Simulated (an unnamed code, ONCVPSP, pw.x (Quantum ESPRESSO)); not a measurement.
## From atom to crystal: ONCV potential for antimony (Sb)

ONCVPSP 4.0.1 input, shortened (lines: element, Z, core and valence counts, functional; n l f; lmax; l rc ep ncon nbas qcut; lloc lpopt rc5 dvloc0; l nproj debl; icmod fcfact rcfact), PBE, scalar-relativistic:

```
  Sb 51.00    6    5        4      upf
    1    0    2.00
    2    0    2.00
    2    1    6.00
    3    0    2.00
    3    1    6.00
    3    2   10.00
    4    0    2.00
    4    1    6.00
    4    2   10.00
    5    0    2.00
    5    1    3.00
    2
    0    1.50    0.00    4    8    8.50
    1    1.65    0.00    3    8    6.80
    2    0.95    0.00    3    6   10.60
    4    4    0.75    3.00
    0    2    3.50
    1    2    1.30
    2    2    2.50
    2    0.60    1.20
```

Atomic tests: cutoffs needed: 48 Ha and 58 Ha (the cutoffs (Ha) at which the residual kinetic energy of the hardest occupied pseudo-wave falls to 1 and 0.1 mHa per electron); ghost test: no bound ghost flagged; GHOST(+) flagged for p at 158.2 eV, s at 190.1 eV; largest excitation error: -12 meV (all-electron minus pseudo) for 4s2 4p6 4d10 5s2 5p0, out of 4 test configurations.

Crystal test: fcc Sb in pw.x 7.5, no spin, 12³ k-points, Fermi–Dirac smearing 0.01 Ry, cutoffs 135/540 Ry. The reference is all-electron LAPW (unnamed code) with the same functional, mesh and smearing; V0 and B0 come from Birch–Murnaghan fits to the pressures at five volumes. Errors are pseudo minus all-electron; Δ is the rms difference of the E(V) curves that follow from these fits, minima aligned, over ±6 % about the mean V0. Mesh and smearing are coarse, so the numbers serve the comparison and aren't converged zero-temperature values; the lattice is a test structure that the element need not adopt.

All-electron: a0 = 4.797 Å (V0 = 27.60 Å³/atom), B0 = 57.8 GPa.

Q: How far does the potential miss the all-electron equation of state?

A: mean pressure error (GPa): -0.01; a0 (Å): 4.797; a0 error (%): -0.00; B0 error (%): -0.4; Δ (meV/atom): 0.1.

```csv
V (Å³/atom),P all-electron (GPa),P pseudo (GPa)
26.216,3.31,3.27
26.906,1.55,1.53
27.596,-0.00,-0.01
28.286,-1.35,-1.36
28.976,-2.54,-2.55
```

Q: At the middle volume, how do free energy and pressure move when the wave cutoff is lowered (ecutrho kept at four times it)?

A:

```csv
cutoff (Ry),shift of F (meV/atom),shift of P (GPa)
61,+10905.2,-222.64
81,+1519.9,-51.80
108,+44.3,-3.03
```

The run at the middle volume (72 k-points, 11 iterations) took about 66 s on one core of a shared host (Intel(R) Xeon(R) 6975P-C, 192 threads, 378 GiB, load 55).
